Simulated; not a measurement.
GdMg₃ in the BiF3-type structure

Method: PBE, scalar-relativistic; collinear spin; PAW, 420 eV, Γ-centred 8×8×8 mesh, 0.05 eV Gaussian smearing; PAW files: the program's generated set soft_2.

```
CELL_PARAMETERS angstrom
0.00000 3.67885 3.67885
3.67885 0.00000 3.67885
3.67885 3.67885 0.00000
ATOMIC_POSITIONS crystal
Gd 0.00000 0.00000 0.00000
Mg 0.50000 0.50000 0.50000
Mg 0.25000 0.25000 0.25000
Mg 0.75000 0.75000 0.75000
```

The compound is reported in the structure type of the start.

The geometry is fixed. Moments are started on Gd in several ways. q is the propagation vector of an order in a doubled cell, in units of this cell's reciprocal vectors; doubled cells take an equivalent mesh or are counted from a ferromagnetic run in the same cell, unless said otherwise. Energies count from the first row, the state in which the cell was relaxed.

The starts:
- ferromagnetic
- no spin polarisation
- antiparallel, q = (0, 0, 1/2)
- antiparallel, q = (0, 1/2, 1/2)

Task: Which start ends lowest?

Result: Lowest: antiparallel, q = (0, 0, 1/2), though «antiparallel, q = (0, 1/2, 1/2)» lies within 1.3 meV/atom, too near to part.

| start | largest typed moment (μB) | ΔE (meV/atom) | gap on the mesh (eV) | P (GPa) | final spin moments (μB) |
| --- | --- | --- | --- | --- | --- |
| ferromagnetic | 7.74 | 0.0 | metal | 0.0 | Gd 7.04 |
| no spin polarisation | 0.00 | 1874.1 | metal | 0.4 | none |
| antiparallel, q = (0, 0, 1/2) | 7.00 | -8.7 | metal | 0.0 | Gd 7.13, -7.13 |
| antiparallel, q = (0, 1/2, 1/2) | 7.00 | -7.4 | metal | 0.0 | Gd 7.11, -7.11 |

The program marks the state without spin polarisation as possibly unstable.

The row without spin polarisation prices the pairing of the open shell's electrons, not a magnetic ordering energy.

Only orders that fit these small cells were tried, so the real crystal's order may be another.

Without a U the 4f levels of Gd lie too near the Fermi level, so their share of the states there, and what hangs on it, is overstated. These numbers lack spin–orbit coupling. Site moments are of spin, integrated over atomic spheres.

The open shells may stand above their lowest state.

Time and hardware: 6 of the runs behind this (inputs of 4 to 8 atoms) took 6.8 s to 3.1 min of wall time each (median 18 s), on 2 threads of Arm Neoverse V2. Launch command: `dft run input.yaml --threads 2 --pin off --max-ram 2662MiB --backend cpu --events-out ev --progress --plain --runs-dir out`. The hosts were shared, so the times are rough. The program was a development build.
